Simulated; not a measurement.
# ZnIn2Te4: the cost of one run

Program: an electronic-structure code. Level of theory: DFT, HSE06, no spin polarisation, plane waves, PAW. These are calculated values, not measurements.

## (1) The structure

The structure is tetragonal, space group I-4 (No. 82). The conventional cell has a = 6.107 Å, b = 6.107 Å, c = 12.439 Å, α = 90.00°, β = 90.00°, γ = 90.00°. In (site symmetry -4) has 4 Te at 2.66 Å as nearest neighbours. Zn (site symmetry -4) has 4 Te at 2.66 Å as nearest neighbours. Around Te (site symmetry 1) lie 1 Zn at 2.66 Å and 2 In at 2.66 Å.

Its coordinates follow in the input file.

## (2) The run

Contents of input.yaml:

```yaml
crystal:
  lattice:
    - [0.0, 6.106922, 0.0]
    - [6.106922, 0.0, 0.0]
    - [3.053461, 3.053461, -6.21944]
  atoms:
    - { symbol: In, position: [0.5, 0.5, 0.0] }
    - { symbol: Zn, position: [0.0, 0.0, 0.0] }
    - { symbol: In, position: [0.75, 0.25, 0.5] }
    - { symbol: Te, position: [0.375, 0.375, 0.75] }
    - { symbol: Te, position: [0.625, 0.125, 0.25] }
    - { symbol: Te, position: [0.875, 0.875, 0.75] }
    - { symbol: Te, position: [0.125, 0.625, 0.25] }
kpoints:
  mp_grid: { grid: [2, 2, 2], shift: [0, 0, 0] }
magnetization:
  spin_polarized: false
scf:
  occupations: { method: gaussian, width: 0.153 }
hamiltonian:
  pseudopotentials: { kind: paw }
  xc: hse06
basis:
  ecutwfc: 420
  fft_grid_basis: typed
output:
  forces: true
  stress: true
  eigenvalues: true
  bader: true
  populations: true
  elf: true
  write_potential: true
  volumetric_format: npy
  dos:
    e_range: [-12, 8]
    de: 0.05
    projected: { site_lists: { In: [In], Te: [Te], Zn: [Zn] } }
    method: { smearing: { sigma: 0.1, scheme: gaussian } }
```

What time and memory should one allow on 2 threads of an x86-64 CPU, shared host?

About 80 s, with a peak of 1.7 GiB.
